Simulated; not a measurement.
Simulated. Plane-wave DFT: natural occupations of the f shells on orthogonalised atomic orbitals at the end of the run, rising, by spin; atoms or cell relaxed as the task says.

```
cell
1.0
     6.3552    0.0000    0.0000
     0.0000    6.3552    0.0000
     0.0000    0.0000    6.3552
B Eu Pd
3 3 9
Direct
  0.3073 0.0614 0.5127
  0.1157 0.5414 0.6753
  0.6629 0.3458 0.6501
  0.9360 0.6761 0.2975
  0.7369 0.0833 0.0173
  0.5355 0.7468 0.7744
  0.0879 0.8624 0.7709
  0.8579 0.4958 0.8681
  0.5240 0.4291 0.1027
  0.3667 0.4360 0.4893
  0.6188 0.0637 0.5149
  0.4060 0.7979 0.2609
  0.1747 0.1368 0.1967
  0.9916 0.2565 0.5384
  0.3295 0.2189 0.8211
```

Starting moments (μB): Eu number 1 7.26, Eu number 2 7.26, Eu number 3 7.26; others 0.

| quantity | value |
| --- | --- |
| cell charge | 0 e |
| spin | collinear |
| scf start | atoms |
| lower state search | off |
| functional | PBEsol |
| wave cutoff | 420 eV |
| k mesh | 1, 1, 1 |
| k shift | 0, 0, 0 mesh steps |
| gaussian smearing | 0.05 eV |
| task | relax cell and atoms |

Task: How are the f shells occupied at the end?

Result: 

```json
{"shell atom": "4", "shell element": "Eu", "shell spin": "up", "shell occupation 1 (e)": "0.91", "shell occupation 2 (e)": "0.96", "shell occupation 3 (e)": "0.98", "shell occupation 4 (e)": "0.99", "shell occupation 5 (e)": "0.99", "shell occupation 6 (e)": "1", "shell occupation 7 (e)": "1"}
{"shell atom": "4", "shell element": "Eu", "shell spin": "down", "shell occupation 1 (e)": "0", "shell occupation 2 (e)": "0", "shell occupation 3 (e)": "0", "shell occupation 4 (e)": "0", "shell occupation 5 (e)": "0", "shell occupation 6 (e)": "0.01", "shell occupation 7 (e)": "0.01"}
{"shell atom": "5", "shell element": "Eu", "shell spin": "up", "shell occupation 1 (e)": "0.93", "shell occupation 2 (e)": "0.94", "shell occupation 3 (e)": "0.96", "shell occupation 4 (e)": "0.97", "shell occupation 5 (e)": "0.98", "shell occupation 6 (e)": "0.99", "shell occupation 7 (e)": "0.99"}
{"shell atom": "5", "shell element": "Eu", "shell spin": "down", "shell occupation 1 (e)": "0", "shell occupation 2 (e)": "0", "shell occupation 3 (e)": "0.01", "shell occupation 4 (e)": "0.01", "shell occupation 5 (e)": "0.01", "shell occupation 6 (e)": "0.01", "shell occupation 7 (e)": "0.01"}
{"shell atom": "6", "shell element": "Eu", "shell spin": "up", "shell occupation 1 (e)": "0.91", "shell occupation 2 (e)": "0.94", "shell occupation 3 (e)": "0.96", "shell occupation 4 (e)": "0.98", "shell occupation 5 (e)": "0.99", "shell occupation 6 (e)": "0.99", "shell occupation 7 (e)": "0.99"}
{"shell atom": "6", "shell element": "Eu", "shell spin": "down", "shell occupation 1 (e)": "0", "shell occupation 2 (e)": "0", "shell occupation 3 (e)": "0.01", "shell occupation 4 (e)": "0.01", "shell occupation 5 (e)": "0.01", "shell occupation 6 (e)": "0.01", "shell occupation 7 (e)": "0.01"}
```

Caveats: 4f shell without a U, which puts 4f levels too near the Fermi level; coarse k mesh; occupations loosely converged; open f or d shells may hold a state above the lowest.

Run times: of two timed runs behind this (PBEsol cell relaxation; inputs of 5 to 15 atoms), the shorter needed 12 s of wall time and the longer 44 s, on 8 threads of Arm Neoverse V2. Launch command: `dft run input.yaml --threads 8 --pin off --max-ram 14336MiB --backend cpu --events-out ev --progress --plain --runs-dir out`. The hosts were shared, so the times are rough. The program was a development build.
